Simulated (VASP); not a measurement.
MgBr2:

```
Mg Br
1.0
     3.82742    0.00000    0.00000
    -1.91371    3.31464    0.00000
     0.00000    0.00000    6.26934
Mg Br
1 2
Direct
  0.00000 0.00000 0.00000
  0.33333 0.66667 0.23923
  0.66667 0.33333 0.76077
```

The cell was built by a generator and needn't be a form met in nature.

Base run:

```yaml
Program: VASP 6.6.1
Functional: LDA
Potentials_or_basis: VASP PAW LDA potentials, release 64 (Mg, Br)
Cutoff: 520 eV
k_mesh: 12 × 12 × 4
Occupations: gaussian, width 0.01 eV
Spin: no spin polarisation
```

Its results: band gap on the k mesh 4.02 eV, direct; pressure -1.9 GPa; largest force 0.163 eV/Å.

Problem. The run is repeated on the same cell with these changes: functional from LDA to PBE; potentials or basis from VASP PAW LDA potentials, release 64 (Mg, Br) to VASP PAW PBE potentials, release 64 (Mg, Br). What comes out?

Solution. Band gap on the k mesh 4.35 eV, direct; pressure 1.6 GPa; largest force 0.037 eV/Å.

Caveats: this functional lacks dispersion, which binds the layers, so the pressure and a relaxed spacing across them are unreliable (some runs).

A k mesh can miss the band edges.

Wall times with 3 atoms in the input: PBE single point, 46 s; LDA single point, 47 s. They ran on one MPI rank of Intel Xeon 6975P-C (Granite Rapids). Launch command: `mpirun -np 1 vasp_std > vasp.out`. The times give a sense of scale, and aren't a controlled comparison. The hosts were shared with other jobs, which can slow a run.
